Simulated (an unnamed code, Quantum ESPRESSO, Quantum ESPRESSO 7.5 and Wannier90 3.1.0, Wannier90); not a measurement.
**Ballistic channels from Wannier functions: zigzag graphene ribbon, 3 chains, no spin**

Aim: a Wannier model and the conductance steps that follow from it, for this wire: zigzag graphene ribbon, 3 chains, no spin.

Calculated with Quantum ESPRESSO 7.5 and Wannier90 3.1.0; plane-wave DFT, PBE, GBRV ultrasoft pseudopotentials.

## (1) The starting structure

The cell holds 8 atoms: 2 H and 6 C. Its edges and angles: a = 15.150 Å, b = 9.000 Å, c = 2.460 Å, α = 90.0°, β = 90.0°, γ = 90.0°. It derives from C. Vacuum lies along a and b. The structure's axis is c.

## (2) Self-consistent run

The input, scf.in:

```
&control
  prefix = 'scf'
  outdir = './out'
  pseudo_dir = './pseudo'
  calculation = 'scf'
  tprnfor = .true.
/
&system
  ibrav = 0
  nat = 8
  ntyp = 2
  ecutwfc = 34
  ecutrho = 170
  occupations = 'smearing'
  smearing = 'mv'
  degauss = 0.005
/
&electrons
  conv_thr = 1e-07
  mixing_beta = 0.4
  electron_maxstep = 120
  mixing_mode = 'local-TF'
/
ATOMIC_SPECIES
  H   1.0080  h_pbe_v1.4.uspp.F.UPF
  C   12.0110  c_pbe_v1.2.uspp.F.UPF
CELL_PARAMETERS angstrom
  15.15000000000000 0.00000000000000 0.00000000000000
  0.00000000000000 9.00000000000000 0.00000000000000
  0.00000000000000 0.00000000000000 2.45951214674781
ATOMIC_POSITIONS crystal
  H   -0.235973597000 0.000000000000 0.000000000000
  C   -0.164026403000 0.000000000000 0.000000000000
  C   0.023432343000 0.000000000000 0.000000000000
  C   0.117161716000 0.000000000000 0.000000000000
  C   -0.117161716000 0.000000000000 0.499999970200
  C   -0.023432343000 0.000000000000 0.499999970200
  C   0.164026403000 0.000000000000 0.499999970200
  H   0.235973597000 0.000000000000 0.499999970200
K_POINTS automatic
  1 1 28 0 0 0
```

On the command line:

```console
$ OMP_NUM_THREADS=1 mpirun -n 2 pw.x -nk 2 -in scf.in > scf.out
```

Output:

```text
Program PWSCF v.7.5 starts
[citation notice left out]

     Parallel version (MPI & OpenMP), running on       2 processor cores
     Number of MPI processes:                 2
     Threads/MPI process:                     1

     MPI processes distributed on     1 nodes
[...]
Current dimensions of program PWSCF are:
     Max number of different atomic species (ntypx) = 10
     Max number of k-points (npk) =  40000
     Max angular momentum in pseudopotentials (lmaxx) =  4
     Message from routine setup:
     using ibrav=0 with symmetry is DISCOURAGED, use correct ibrav instead

     K-points division:     npool     =       2
     Subspace diagonalization in iterative solution of the eigenvalue problem:
     a serial algorithm will be used

     G-vector sticks info
     --------------------
     sticks:   dense  smooth     PW     G-vecs:    dense   smooth      PW
     Sum        6597    5273   1641                84851    60741   10501

     Using Slab Decomposition

     bravais-lattice index     =            0
     lattice parameter (alat)  =      28.6294  a.u.
     unit-cell volume          =    2263.0842 (a.u.)^3
     number of atoms/cell      =            8
     number of atomic types    =            2
     number of electrons       =        26.00
     number of Kohn-Sham states=           17
     kinetic-energy cutoff     =      34.0000  Ry
     charge density cutoff     =     170.0000  Ry
     scf convergence threshold =      1.0E-07
     mixing beta               =       0.4000
     number of iterations used =            8  local-TF  mixing
     Exchange-correlation= SLA  PW   PBE  PBE
                           (   1   4   3   4   0   0   0)

     celldm(1)=  28.629351  celldm(2)=   0.000000  celldm(3)=   0.000000
     celldm(4)=   0.000000  celldm(5)=   0.000000  celldm(6)=   0.000000

     crystal axes: (cart. coord. in units of alat)
               a(1) = (   1.000000   0.000000   0.000000 )
               a(2) = (   0.000000   0.594059   0.000000 )
               a(3) = (   0.000000   0.000000   0.162344 )

     reciprocal axes: (cart. coord. in units 2 pi/alat)
               b(1) = (  1.000000  0.000000  0.000000 )
               b(2) = (  0.000000  1.683333  0.000000 )
               b(3) = (  0.000000  0.000000  6.159758 )

     PseudoPot. # 1 for H  read from file:
     ./pseudo/h_pbe_v1.4.uspp.F.UPF
     Pseudo is Ultrasoft, Zval =  1.0
     Generated by new atomic code, or converted to UPF format
     Using radial grid of  615 points,  2 beta functions with:
                l(1) =   0
                l(2) =   0
     Q(r) pseudized with  8 coefficients,  rinner =    0.700

     PseudoPot. # 2 for C  read from file:
     ./pseudo/c_pbe_v1.2.uspp.F.UPF
     Pseudo is Ultrasoft + core correction, Zval =  4.0
     Generated by new atomic code, or converted to UPF format
     Using radial grid of  721 points,  4 beta functions with:
                l(1) =   0
                l(2) =   0
                l(3) =   1
                l(4) =   1
     Q(r) pseudized with  8 coefficients,  rinner =    1.100   1.100   1.100

     atomic species   valence    mass     pseudopotential
     H                 1.00     1.00800     H ( 1.00)
     C                 4.00    12.01100     C ( 1.00)

      8 Sym. Ops., with inversion, found ( 4 have fractional translation)

   Cartesian axes

     site n.     atom                  positions (alat units)
         1        H      tau(   1) = (  -0.2359736   0.0000000   0.0000000  )
         2        C      tau(   2) = (  -0.1640264   0.0000000   0.0000000  )
         3        C      tau(   3) = (   0.0234323   0.0000000   0.0000000  )
         4        C      tau(   4) = (   0.1171617   0.0000000   0.0000000  )
         5        C      tau(   5) = (  -0.1171617   0.0000000   0.0811720  )
         6        C      tau(   6) = (  -0.0234323   0.0000000   0.0811720  )
         7        C      tau(   7) = (   0.1640264   0.0000000   0.0811720  )
         8        H      tau(   8) = (   0.2359736   0.0000000   0.0811720  )

     number of k points=    15  Marzari-Vanderbilt smearing, width (Ry)=  0.0050
                       cart. coord. in units 2pi/alat
        k(    1) = (   0.0000000   0.0000000   0.0000000), wk =   0.0714286
        k(    2) = (   0.0000000   0.0000000   0.2199914), wk =   0.1428571
        k(    3) = (   0.0000000   0.0000000   0.4399827), wk =   0.1428571
        k(    4) = (   0.0000000   0.0000000   0.6599741), wk =   0.1428571
        k(    5) = (   0.0000000   0.0000000   0.8799655), wk =   0.1428571
        k(    6) = (   0.0000000   0.0000000   1.0999568), wk =   0.1428571
        k(    7) = (   0.0000000   0.0000000   1.3199482), wk =   0.1428571
        k(    8) = (   0.0000000   0.0000000   1.5399395), wk =   0.1428571
        k(    9) = (   0.0000000   0.0000000   1.7599309), wk =   0.1428571
        k(   10) = (   0.0000000   0.0000000   1.9799223), wk =   0.1428571
[...]
k(   15) = (   0.0000000   0.0000000  -3.0798791), wk =   0.0714286

     Dense  grid:    84851 G-vectors     FFT dimensions: ( 120,  72,  20)

     Smooth grid:    60741 G-vectors     FFT dimensions: ( 108,  64,  18)

     Estimated max dynamical RAM per process >     112.69 MB

     Estimated total dynamical RAM >     204.67 MB

     Initial potential from superposition of free atoms

     starting charge      25.9997, renormalised to      26.0000

     negative rho (up, down):  3.005E-05 0.000E+00
     Starting wfcs are   26 randomized atomic wfcs

     total cpu time spent up to now is        0.8 secs

     per-process dynamical memory:    66.5 Mb

     Self-consistent Calculation

     iteration #  1     ecut=    34.00 Ry     beta= 0.40
     Davidson diagonalization with overlap
     ethr =  1.00E-02,  avg # of iterations =  3.0

     total cpu time spent up to now is        2.5 secs

     total energy              =     -71.43965432 Ry
     estimated scf accuracy    <       0.81200591 Ry

     iteration #  2     ecut=    34.00 Ry     beta= 0.40
[...]
total energy              =     -71.19052259 Ry
     estimated scf accuracy    <       0.48845499 Ry

     iteration #  3     ecut=    34.00 Ry     beta= 0.40
[...]
total energy              =     -71.25933763 Ry
     estimated scf accuracy    <       0.06392194 Ry

     iteration #  4     ecut=    34.00 Ry     beta= 0.40
[...]
total energy              =     -71.23684286 Ry
     estimated scf accuracy    <       0.06308404 Ry

     iteration #  5     ecut=    34.00 Ry     beta= 0.40
[...]
total energy              =     -71.23808602 Ry
     estimated scf accuracy    <       0.01492945 Ry

     iteration #  6     ecut=    34.00 Ry     beta= 0.40
[...]
negative rho (up, down):  1.669E-03 0.000E+00

[...]
total energy              =     -71.23825398 Ry
     estimated scf accuracy    <       0.00619545 Ry

     iteration #  7     ecut=    34.00 Ry     beta= 0.40
[...]
negative rho (up, down):  2.249E-02 0.000E+00

[...]
total energy              =     -71.23794402 Ry
     estimated scf accuracy    <       0.00421978 Ry

     iteration #  8     ecut=    34.00 Ry     beta= 0.40
[...]
negative rho (up, down):  1.883E-02 0.000E+00

[...]
total energy              =     -71.23852180 Ry
     estimated scf accuracy    <       0.00089508 Ry

     iteration #  9     ecut=    34.00 Ry     beta= 0.40
[...]
negative rho (up, down):  4.628E-03 0.000E+00

[...]
total energy              =     -71.23831904 Ry
     estimated scf accuracy    <       0.00044228 Ry

     iteration # 10     ecut=    34.00 Ry     beta= 0.40
[...]
negative rho (up, down):  4.730E-03 0.000E+00

[...]
total energy              =     -71.23840229 Ry
     estimated scf accuracy    <       0.00019924 Ry

     iteration # 11     ecut=    34.00 Ry     beta= 0.40
[...]
negative rho (up, down):  9.697E-04 0.000E+00

[...]
total energy              =     -71.23829841 Ry
     estimated scf accuracy    <       0.00009486 Ry

     iteration # 12     ecut=    34.00 Ry     beta= 0.40
[...]
negative rho (up, down):  1.014E-03 0.000E+00

[...]
total energy              =     -71.23832088 Ry
     estimated scf accuracy    <       0.00000517 Ry

     iteration # 13     ecut=    34.00 Ry     beta= 0.40
[...]
negative rho (up, down):  7.674E-04 0.000E+00

[...]
total energy              =     -71.23831758 Ry
     estimated scf accuracy    <       0.00000342 Ry

     iteration # 14     ecut=    34.00 Ry     beta= 0.40
[...]
negative rho (up, down):  5.170E-04 0.000E+00

[...]
total energy              =     -71.23831759 Ry
     estimated scf accuracy    <       0.00001066 Ry

     iteration # 15     ecut=    34.00 Ry     beta= 0.40
[...]
negative rho (up, down):  5.277E-04 0.000E+00

[...]
total energy              =     -71.23831734 Ry
     estimated scf accuracy    <       0.00000175 Ry

     iteration # 16     ecut=    34.00 Ry     beta= 0.40
[...]
negative rho (up, down):  5.099E-04 0.000E+00

[...]
total energy              =     -71.23831801 Ry
     estimated scf accuracy    <       0.00000032 Ry

     iteration # 17     ecut=    34.00 Ry     beta= 0.40
[...]
negative rho (up, down):  5.057E-04 0.000E+00

[...]
End of self-consistent calculation

          k = 0.0000 0.0000 0.0000 (  7615 PWs)   bands (ev):

   -21.0527 -19.5916 -17.5053 -14.0177 -11.0358  -9.1056  -8.1008  -7.9500
    -7.5477  -6.7190  -5.9472  -5.5184  -5.5000   0.6512   0.8771   1.3777
     1.4623

          k = 0.0000 0.0000 0.2200 (  7619 PWs)   bands (ev):

   -21.0301 -19.5695 -17.4844 -13.9991 -11.0225  -9.0786  -8.1415  -8.0080
    -7.5210  -6.8265  -5.9614  -5.5946  -5.4912   0.6504   0.9054   1.4061
     1.4922

          k = 0.0000 0.0000 0.4400 (  7613 PWs)   bands (ev):

   -20.9624 -19.5031 -17.4215 -13.9441 -10.9834  -8.9977  -8.3919  -8.0418
    -7.4410  -7.1271  -6.0129  -5.8655  -5.4099   0.6447   0.9898   1.4908
     1.5815

          k = 0.0000 0.0000 0.6600 (  7583 PWs)   bands (ev):

   -20.8498 -19.3927 -17.3168 -13.8543 -10.9218  -8.8632  -8.8307  -8.0448
    -7.5762  -7.3082  -6.2778  -6.1135  -5.2746   0.6250   1.1297   1.6304
     1.7302

          k = 0.0000 0.0000 0.8800 (  7605 PWs)   bands (ev):

   -20.6923 -19.2383 -17.1705 -13.7332 -10.8457  -9.3864  -8.6758  -8.1245
    -8.0601  -7.1235  -6.7813  -6.2680  -5.0862   0.5759   1.3237   1.8227
     1.9381

          k = 0.0000 0.0000 1.1000 (  7591 PWs)   bands (ev):

   -20.4902 -19.0404 -16.9827 -13.5884 -10.7745 -10.0104  -8.7169  -8.4363
    -8.1430  -7.2925  -6.8880  -6.4776  -4.8455   0.4775   1.5703   2.0648
     2.2053

[...]
the Fermi energy is    -2.1337 ev

!    total energy              =     -71.23831802 Ry
     estimated scf accuracy    <       0.00000003 Ry
     smearing contrib. (-TS)   =      -0.00014508 Ry
     internal energy E=F+TS    =     -71.23817293 Ry

     The total energy is F=E-TS. E is the sum of the following terms:
     one-electron contribution =    -354.48729030 Ry
     hartree contribution      =     181.52461573 Ry
     xc contribution           =     -23.13743395 Ry
     ewald contribution        =     124.86193558 Ry

     convergence has been achieved in  17 iterations

     negative rho (up, down):  5.057E-04 0.000E+00

     Forces acting on atoms (cartesian axes, Ry/au):

     atom    1 type  1   force =    -0.00528204    0.00000000   -0.00000000
     atom    2 type  2   force =     0.04461383    0.00000000    0.00000000
     atom    3 type  2   force =    -0.03572213    0.00000000    0.00000000
     atom    4 type  2   force =     0.07394026    0.00000000    0.00000000
     atom    5 type  2   force =    -0.07394026   -0.00000000    0.00000000
     atom    6 type  2   force =     0.03572213    0.00000000    0.00000000
     atom    7 type  2   force =    -0.04461383   -0.00000000    0.00000000
     atom    8 type  1   force =     0.00528204    0.00000000    0.00000000

     Total force =     0.132375     Total SCF correction =     0.000249

[...]
=------------------------------------------------------------------------------=
   JOB DONE.
=------------------------------------------------------------------------------=
```

Wall time 27 s (2 MPI ranks of Arm Neoverse V2, shared host); peak memory 0.27 GiB; 54 s of CPU time.

Numbers from this step:

* free energy: -969.2467 eV
* Fermi energy: -2.134 eV

The program's own clock; routines nest. Time by routine:

| routine | wall time (s) | calls |
| --- | --- | --- |
| PWSCF | 26.58 | 1 |
| electrons | 25.46 | 1 |
| c_bands | 17.63 | 17 |
| cegterg | 17 | 136 |
| h_psi | 13.38 | 652 |
| fftw | 12.14 | 15114 |
| vloc_psi | 11.26 | 652 |
| mix_rho | 3.74 | 17 |
| sum_band | 2.98 | 17 |
| ffts | 2.01 | 1723 |
| calbec | 1.43 | 820 |
| add_vuspsi | 1.06 | 652 |
| s_psi | 1.04 | 652 |
| h_psi:calbec | 1.01 | 652 |

The run needed 17 iterations to bring the estimated error under 1e-07 Ry; the largest force on any atom, held or free, is 1.90 eV/Å.

## (3) Full uniform mesh without symmetry

Wannier90 needs the states on a whole uniform mesh, listed point by point, without symmetry.

nscf.in is the input of step 2 with these lines changed:

```diff
@@ -1,7 +1,6 @@
 &control
-  prefix = 'scf'
+  prefix = 'nscf'
   outdir = './out'
   pseudo_dir = './pseudo'
-  calculation = 'scf'
-  tprnfor = .true.
+  calculation = 'nscf'
 /
@@ -16,5 +15,8 @@
   degauss = 0.005
+  nosym = .true.
+  noinv = .true.
+  nbnd = 25
 /
 &electrons
-  conv_thr = 1e-07
+  conv_thr = 1e-09
   mixing_beta = 0.4
@@ -22,2 +24,3 @@
   mixing_mode = 'local-TF'
+  diago_full_acc = .true.
 /
@@ -39,3 +42,17 @@
   H   0.235973597000 0.000000000000 0.499999970200
-K_POINTS automatic
-  1 1 28 0 0 0
+K_POINTS crystal
+14
+  0.0000000000 0.0000000000 0.0000000000 0.0714285714
+  0.0000000000 0.0000000000 0.0714285714 0.0714285714
+  0.0000000000 0.0000000000 0.1428571429 0.0714285714
+  0.0000000000 0.0000000000 0.2142857143 0.0714285714
+  0.0000000000 0.0000000000 0.2857142857 0.0714285714
+  0.0000000000 0.0000000000 0.3571428571 0.0714285714
+  0.0000000000 0.0000000000 0.4285714286 0.0714285714
+  0.0000000000 0.0000000000 0.5000000000 0.0714285714
+  0.0000000000 0.0000000000 0.5714285714 0.0714285714
+  0.0000000000 0.0000000000 0.6428571429 0.0714285714
+  0.0000000000 0.0000000000 0.7142857143 0.0714285714
+  0.0000000000 0.0000000000 0.7857142857 0.0714285714
+  0.0000000000 0.0000000000 0.8571428571 0.0714285714
+  0.0000000000 0.0000000000 0.9285714286 0.0714285714
```

On the command line:

```console
$ cp -r out/scf.save out/nscf.save
$ cp out/scf.xml out/nscf.xml
$ OMP_NUM_THREADS=1 mpirun -n 2 pw.x -nk 1 -in nscf.in > nscf.out
```

Output:

```text
[banner, memory and clock lines left out]
Program PWSCF v.7.5 starts
[citation notice left out]

[...]
bravais-lattice index     =            0
     lattice parameter (alat)  =      28.6294  a.u.
     unit-cell volume          =    2263.0842 (a.u.)^3
     number of atoms/cell      =            8
     number of atomic types    =            2
     number of electrons       =        26.00
     number of Kohn-Sham states=           25
     kinetic-energy cutoff     =      34.0000  Ry
     charge density cutoff     =     170.0000  Ry
     Exchange-correlation= SLA  PW   PBE  PBE
                           (   1   4   3   4   0   0   0)

[...]
PseudoPot. # 1 for H  read from file:
     ./pseudo/h_pbe_v1.4.uspp.F.UPF
     Pseudo is Ultrasoft, Zval =  1.0
     Generated by new atomic code, or converted to UPF format
     Using radial grid of  615 points,  2 beta functions with:
                l(1) =   0
                l(2) =   0
     Q(r) pseudized with  8 coefficients,  rinner =    0.700

     PseudoPot. # 2 for C  read from file:
     ./pseudo/c_pbe_v1.2.uspp.F.UPF
     Pseudo is Ultrasoft + core correction, Zval =  4.0
     Generated by new atomic code, or converted to UPF format
     Using radial grid of  721 points,  4 beta functions with:
                l(1) =   0
                l(2) =   0
                l(3) =   1
                l(4) =   1
     Q(r) pseudized with  8 coefficients,  rinner =    1.100   1.100   1.100

     atomic species   valence    mass     pseudopotential
     H                 1.00     1.00800     H ( 1.00)
     C                 4.00    12.01100     C ( 1.00)

     No symmetry found

[...]
number of k points=    14  Marzari-Vanderbilt smearing, width (Ry)=  0.0050
[...]
Dense  grid:    84851 G-vectors     FFT dimensions: ( 120,  72,  20)

     Smooth grid:    60741 G-vectors     FFT dimensions: ( 108,  64,  18)

     The potential is recalculated from file :
     ./out/nscf.save/charge-density

     negative rho (up, down):  5.057E-04 0.000E+00
     Starting wfcs are   26 randomized atomic wfcs

     Band Structure Calculation
     Davidson diagonalization with overlap

     ethr =  3.85E-12,  avg # of iterations = 55.5

     End of band structure calculation

          k = 0.0000 0.0000 0.0000 (  7615 PWs)   bands (ev):

   -21.0534 -19.5924 -17.5057 -14.0181 -11.0360  -9.1062  -8.1009  -7.9506
    -7.5484  -6.7199  -5.9478  -5.5187  -5.5004   0.6509   0.8767   1.3775
     1.4620   2.3239   2.6096   2.8388   3.2575   3.5285   3.5616   3.8952
     4.0874

          k = 0.0000 0.0000 0.4400 (  7613 PWs)   bands (ev):

   -20.9631 -19.5039 -17.4218 -13.9446 -10.9835  -8.9983  -8.3924  -8.0420
    -7.4418  -7.1280  -6.0135  -5.8660  -5.4102   0.6444   0.9894   1.4906
     1.5812   2.4268   2.7273   2.9431   3.3576   3.6409   3.6828   3.9378
     4.2127

[...]
the Fermi energy is    -2.1313 ev
     (compare with:    -2.1337 eV, computed in scf)

[...]
```

Wall time 17 s (2 MPI ranks); peak memory 0.13 GiB.

Read from the output:

* Fermi energy: -2.131 eV

The program's own clock; routines nest. Time by routine:

| routine | wall time (s) | calls |
| --- | --- | --- |
| PWSCF | 16.93 | 1 |
| electrons | 16.7 | 1 |
| c_bands | 16.7 | 1 |
| cegterg | 16.15 | 47 |
| h_psi | 11.27 | 838 |
| vloc_psi | 9.66 | 838 |
| fftw | 8.91 | 20014 |
| add_vuspsi | 0.79 | 838 |
| h_psi:calbec | 0.78 | 838 |
| calbec | 0.78 | 838 |
| s_psi | 0.77 | 838 |
| cdiaghg | 0.47 | 791 |
| init_run | 0.15 | 1 |
| g_psi | 0.13 | 777 |

[end of part 1 of 4]

[Logs are printed without paths, hosts, clocks, repeated set-up lines and the standing remarks that a program may print on its own settings, such as how far it seeks lower states.]

[Hosts, paths, dates, database ids (printed as entryN), source tags and the programs' standing remarks are cut or masked in the printed files.]

[Maps of the electrostatic potential energy from the unnamed code leave out the sawtooth potential of an applied field or a dipole correction, so their vacuum need not be flat; planar profiles and work functions include it.]
